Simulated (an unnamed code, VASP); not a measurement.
# One calculation of AgI2, two programs

```
CELL_PARAMETERS angstrom
4.23481 0.00000 0.00000
-2.11741 3.66745 0.00000
0.00000 0.00000 5.92108
ATOMIC_POSITIONS crystal
Ag 0.00000 0.00000 0.00000
I 0.33333 0.66667 0.27546
I 0.66667 0.33333 0.72454
```

Alike in both runs: functional PBE; dispersion D3(BJ); k mesh 6 × 6 × 4; occupations gaussian, width 0.1 eV; no spin polarisation.

The unnamed code relaxed the structure, and its values are those at the end. VASP's run is a single point on that final structure, the one shown.

```csv
,VASP,unnamed code
version,VASP 6.6.1,unnamed code
potentials or method,"VASP PAW PBE potentials, release 64 (Ag, I)","scalar-relativistic, plane waves, PAW"
plane-wave cutoff (eV),520,420
valence electrons in the cell,25,53
```

|  | VASP | unnamed code | unnamed code less VASP |
| --- | --- | --- | --- |
| gap on the k mesh at the Fermi level (eV) | none | none | - |
| pressure (GPa) | -0.1 | -0.1 | +0.05 |
| rms of the force components (eV/Å) | 0.015 | 0.014 | -0.0012 |

A gap of «none» marks a metal or a gap that the smearing closes. The two sets of potentials don't hold the same shells in valence.

Caveats: an odd number of electrons without spin polarisation forces a metal; a magnetic or distorted state may lie lower; pairwise dispersion overbinds metals, which lowers pressure and volume. The runs have no spin-orbit coupling, so splittings on I are missing.

Run times:

|  | unnamed code | VASP |
| --- | --- | --- |
| wall time | 37 s | not given |
| run on | 1 thread | 1 core |
| processor | Intel Xeon 6975P-C (Granite Rapids) | Intel Xeon Platinum 8488C (Sapphire Rapids) |
| launch command | `dft run input.yaml --threads 1 --pin off --max-ram 2048MiB --backend cpu --events-out ev --progress --plain --runs-dir out` | `mpirun -np 1 vasp_std > vasp.out` |

Each time is that of a single run on a host shared with other jobs, which can slow it. The unnamed code's time covers its whole relaxation, of 11 steps. The unnamed code was a development build.
